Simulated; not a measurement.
# EuH4 polymorphs, one row open

Method: DFT PBE, scalar-relativistic, plane waves, PAW. All cells share a 420 eV cutoff and Γ-centred k meshes spaced at most about 0.3 Å⁻¹ (about 0.25 or finer for metals, 2π included). Spin is collinear.

Temperature and zero-point effects are left out. Rows are sorted by volume; energies count from the lowest form computed. Coordination counts H atoms around Eu (those within 1.25 times the shortest such distance or 1.15 times the sum of covalent radii; a plus sign parts nearer from farther groups).

| row | form | source | atoms | coordination | V (Å³/atom) | gap on mesh (eV) | moments | ΔE (meV/atom) |
| --- | --- | --- | --- | --- | --- | --- | --- | --- |
| 1 | I4/mmm | invented | 5 | Eu 16 | 8.2 | 0 | parallel, 6.3 μB | 149 |
| 2 | P-6m2 | invented | 5 | Eu 3+12 | 8.8 | 0 | parallel, 6.2 μB | 625 |
| 3 | P6/mmm | invented | 5 | Eu 2 | 9.0 | 0 | parallel, 6.1 μB | 803 |
| 4 | I4/mmm | invented | 5 | Eu 18 | 9.5 | 0 | parallel, 6.6 μB | 0 |
| 5 | I4/mmm | invented | 5 | Eu 4+2 | 11.3 | 0 | parallel, 6.0 μB | 692 |
| 6 | Im-3m | invented | 5 | Eu 8 | 12.8 | 0 | parallel, 6.1 μB | 650 |
| 7 | P6/mmm | invented | 5 | Eu 8 | 14.7 | 0 | parallel, 6.1 μB | ? |

The cell of row 7:

```yaml
crystal:
  lattice:
    - [4.38103, 0.00000, 0.00000]
    - [-2.19052, 3.79409, 0.00000]
    - [0.00000, 0.00000, 4.43048]
  atoms:
    - { symbol: Eu, position: [0.00000, 0.00000, 0.00000] }
    - { symbol: H, position: [0.50000, 0.00000, 0.00000] }
    - { symbol: H, position: [0.00000, 0.50000, 0.00000] }
    - { symbol: H, position: [0.50000, 0.50000, 0.00000] }
    - { symbol: H, position: [0.00000, 0.00000, 0.50000] }
```

Question: Estimate the missing energy, and say where the row ranks.

Answer: 0.66 eV/atom, which puts it above row 6 and below row 5. Counting H atoms around Eu, row 7 has Eu 8 and the lowest form (row 4) has Eu 18. The lowest form (row 4) holds H–H pairs as short as in free H₂ molecules (shortest 0.79 Å); in row 7 the shortest H–H distance is 2.19 Å.

An observed structure of this formula, if there is one, may be missing.

For metals, differences of a few meV/atom aren't resolved. With hydrogen, zero-point motion can shift such differences by 10 meV/atom or more. The 4f shell of Eu is treated without a Hubbard U, which places its levels poorly. Another magnetic order may lie lower. Cells relaxed within their symmetry can be saddle points. Some structure types and database cells were kept out of the candidates from the start, so a known form may be missing.
